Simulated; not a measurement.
Settings compared: La

The command:

```bash
dft run input.yaml --threads 1 --pin off --max-ram 2560MiB --backend cpu --events-out ev --progress --plain --runs-dir out
```

input.yaml:

```yaml
crystal:
  lattice:
    - [1.97033647, 3.29152695, -0.04770332]
    - [-1.95010316, 3.27984592, -0.02748302]
    - [-0.03206853, -0.06884472, 6.3907198]
  atoms:
    - { symbol: La, position: [0.335459, 0.309228, 0.239833] }
    - { symbol: La, position: [0.675816, 0.678541, 0.743774] }
kpoints:
  mp_grid: { grid: [5, 5, 3], shift: [0.5, 0.5, 0.0] }
magnetization:
  spin_polarized: false
scf:
  occupations: { method: methfessel_paxton, width: 0.2362 }
hamiltonian:
  pseudopotentials: { kind: paw }
  xc: pbesol
basis:
  ecutwfc: 420
output:
  forces: true
  stress: true
  eigenvalues: true
```

Origin of the cell: a known structure type with other elements, at an estimated volume, so it need not be a known compound.

Output of this run (shortened):

```
Pseudopotentials: kind: paw
Pseudopotential: La, paw, valence charge 11, recommended cutoff 420 eV (normal), La.paw
Functional definition: PBEsol
  exchange = pbesol_x
  correlation = pbesol_c
Crystal: 2 atoms, lattice volume = 82.308 Å³
Basis set: ecut = 420 eV, 1631 PW (Γ), exchange–correlation on 54×54×90 points (8 copies of the dense FFT grid, shifted against one another)
Bands: 15, of which v1, the nominal top of the filled ones, is band 11 counted from 1 (10 counted from 0)
Symmetry: 2 space group operations
Space group: P-1 (ITA 2), of the structure as read, at distance tolerance 4.3e-5 Å
k-points: 38 of 75
Initial density: superposition of atomic densities (neutral atoms: chi_scale 0, normalization atom), corrected by the library's trained network
Functional: x = pbesol(κ = 0.804, μ = 0.123457), c = pbesol(β = 0.046)
SCF iter   1: F=—  HF=-12322.347106 eV  Δρ=2.83e-3  dr2=5.73e-3
SCF iter   2: F=—  HF=-12322.347055 eV  S|Δr|=    0.00e0  Δρ=1.69e-3  dr2=2.19e-3
SCF iter   3: F=—  HF=-12322.347471 eV  S|Δr|=    0.00e0  Δρ=2.68e-4  dr2=5.78e-5
SCF iter   4: F=—  HF=-12322.347452 eV  S|Δr|=    0.00e0  Δρ=6.62e-5  dr2=5.84e-6
SCF iter   5: F=—  HF=-12322.347451 eV  S|Δr|=    0.00e0  Δρ=2.18e-5  dr2=4.11e-7
SCF iter   6: F=-12322.347451 eV  HF=-12322.347451 eV  S|Δr|=    0.00e0  Δρ=3.41e-6  dr2=1.04e-8
SCF 1 converged in 6 iterations: F = -12322.347451 eV  dr2 = 1.04e-8
SCF converged after 6 iterations
Stability not checked: this state was not tested for a lower state beside it, because cold or Methfessel-Paxton smearing, or corrected tetrahedra, fill the levels in a way that the test cannot read (fill_not_monotonic; […]
Free energy (F): -12322.347451 eV
Harris-Foulkes:  -12322.347451 eV  (|F-HF|=2.55e-10)
Internal energy: -12322.346459 eV  (E = F + TS)
E sigma→0 (E₀):  -12322.347203 eV
Entropy (-TS):   -0.000992 eV (-0.496 meV/atom)
Fermi energy:    9.666281 eV
--- Per-component energies (eV) ---
  E_band       = -123.359340
  E_kinetic    = 381.545315
  E_local      = -740.127866  (includes V_loc(G=0)·N_el)
  E_nonlocal   = 192.351976
  E_hartree    = 231.455756
  E_xc         = -274.337482
  E_vxc        = -291.341755  (∫ρ·V_xc dr)
  E_paw        = -10656.244037  (= ΣΔE_a)
  E_vpaw       = -128.696817  (= ΣTr[D̂ρ^β])
  E_aug_tail   = -0.000000  (compensation charges beyond the density's cutoff)
  E_ewald      = -1457.329141
  E_core_change = 0.339019  (= ΣΔE_core)
  E_smearing   = -0.000992  (= −TS)
  Σ components = -12322.347451   (vs F -12322.347451, Δ=0.00e0)
--- Forces (eV/Å), atoms counted from 1 ---
  atom   1  La    -0.022828     0.086637     0.030332
  atom   2  La     0.022828    -0.086637    -0.030332
  max |Σ_I F_I| component: 0.00e0 eV/Å
--- Stress (GPa, compression-positive) ---
       -3.630182      -0.112558       0.114748
       -0.112558      -4.080722       0.223785
        0.114748       0.223785      -4.791055
  P = ⅓ Tr σ = -4.1673 GPa (-41.673 kbar)
```

The same input was run again with these changes:

1. `scf.eigensolver.kind` default → davidson; `basis.precision` default → f64; `scf.occupations.width` 0.2362 → default; `scf.occupations.method` methfessel_paxton → tetrahedron_uncorrected
2. `hamiltonian.dispersion` default → d4; `scf.algorithm` default → direct_min; `kpoints.mp_grid.grid` [5, 5, 3] → [2, 2, 1]
3. `basis.ecutrho_ratio` default → 4
4. `basis.ecutwfc` 420 → "120 eV"; `scf.max_iter` default → 100

```csv
run,end,SCF iterations,P (GPa),max force component (eV/Å),gap on mesh (eV),moment (μB),ΔE(σ→0) (meV/atom)
base,converged,6,-4.17,0.087,–,–,0
1,converged,6,-3.98,0.077,none,–,25.62
2,converged,11,0.06,0.207,–,–,–
3,converged,6,-4.17,0.087,–,–,0.00
4,converged,6,-2.46,0.109,–,–,3888.34
```

Energies are compared only where functional, datasets, charge and starting cell are the same.

Not properties of the system: run 2 (too coarse or loose: `kpoints.mp_grid.grid` = [2, 2, 1]), run 4 (a cutoff far too low).

Caveats of the base run: no spin-orbit coupling, though heavy elements are present; the k mesh is coarse if the cell is a metal; wide smearing.

Run 4: the cutoff lies below the datasets' advice.

The base run took 3.1 s on 1 thread of Arm Neoverse V2, with other jobs on the host, peak memory 0.34 GiB, from the program's own first density.
